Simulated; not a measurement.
# What DFT gives for MgSe

```yaml
crystal:
  lattice:
    - [0.00000, 2.73033, 2.73033]
    - [2.73033, 0.00000, 2.73033]
    - [2.73033, 2.73033, 0.00000]
  atoms:
    - { symbol: Mg, position: [0.00000, 0.00000, 0.00000] }
    - { symbol: Se, position: [0.50000, 0.50000, 0.50000] }
```

Level: r2SCAN, no spin polarisation; 500 eV; 8×8×8 Γ-centred mesh; fermi-dirac occupations (width 0.1 eV); the program, fixed geometry.

(1) What is the band gap?

(2) Describe some of the short contacts.

(3) What is the character of the valence top and the conduction bottom?

(4) Which element gives electrons and which takes them?

(5) What does the stress say?

Origin: a known structure type with other elements, at an estimated volume, so it need not be a known compound.

Answers

(1) The gap is 2.49 eV, indirect (the least direct gap found is 3.48 eV).

(2) Mg–Se at 2.73 Å: least valence density 0.15 e/Å³ and ELF 0.08 there, a closed-shell (ionic or weak) contact. Both are smooth PAW fields, read partly inside the augmentation spheres.

(3) Within 0.7 eV of the edges, the states project mainly on Se p (98 %) below the gap and on Mg s (80 %) above it.

(4) Bader charges in e: Mg +1.69, Se -1.69. In the mean Mg gives up most and Se takes most.

(5) The pressure is 0.4 GPa (compression positive), so with the atoms held at these fractions the cell is close to zero pressure.

Timing: the run behind this (2 atoms in its input) took 14 s on one thread (processor not recorded). The program was a development build.
